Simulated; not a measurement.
A crystal relaxed with r2SCAN has space group I4/mmm (No. 139) and a = 3.247 Å, c = 13.672 Å.

| atom | site | x | y | z |
| --- | --- | --- | --- | --- |
| Mg | 2a | 0.0000 | 0.0000 | 0.0000 |
| O | 4e | 0.5000 | 0.5000 | 0.3434 |
| Xx | 4e | 0.0000 | 0.0000 | 0.3342 |
| O | 2b | 0.5000 | 0.5000 | 0.0000 |

r2SCAN gives an indirect gap of 0.93 eV, from k = (-0.089, 0.422, 0.089) to Γ; the least direct gap is 1.98 eV at Γ. With HSE06 the valence top lies at k = (-0.089, 0.422, 0.089) and the conduction bottom at Γ, 1.76 eV higher; the smallest vertical gap, at Γ, is 2.82 eV. PBE0 gives an indirect gap of 2.45 eV, from k = (-0.089, 0.422, 0.089) to Γ; the least direct gap is 3.50 eV at Γ. Meshes: r2SCAN 10×10×10, HSE06 6×6×6, PBE0 6×6×6. r2SCAN's ε∞ is 4.8 along x and y, 4.6 along z.

Question: Which element is Xx?
A. Hg
B. Cd
C. Zn

Answer: B. Xx is Cd: an ordered 6-atom cell of MgCd₂O₃ on the rocksalt lattice (I4/mmm). Around Mg lie 6 O at 2.14–2.30 Å; around O lie 1 Mg at 2.14 Å and 5 Cd at 2.30–2.43 Å; around Cd lie 6 O at 2.27–2.43 Å; around O lie 2 Cd at 2.27 Å and 4 Mg at 2.30 Å.

Note: simulated data, non-magnetic, for a generated structure that need not be the stable one.

The runs are scalar-relativistic, without spin-orbit coupling.

Where an edge lies off the special points, it is a point of the mesh or the k point where a search put PBE's edge or least direct gap, reused for the other functionals, whose own edges may lie a little apart.

Coordinates of k points refer to the reciprocal vectors of the primitive cell of the runs.

For a response run the program warns that the ground state's bands aren't all converged, so ε∞ carries an extra error.

Timing: 7 timed runs behind this (inputs of 6 atoms) needed 6.5 s to 3 min of wall time each (median 59 s), on 2 threads of AMD EPYC 7R13 (Zen 3), plus one NVIDIA H100 GPU for 3 of the runs. Of these: PBE band structure, 6.5 s on 2 threads; r2SCAN relaxation, 49 s on 2 threads; PBE0 single point, 59 s on one NVIDIA H100 GPU, with 2 threads; PBE relaxation, 87 s on 2 threads. The times give a sense of scale, and aren't a controlled comparison. The hosts were shared with other jobs. The program was a development build.
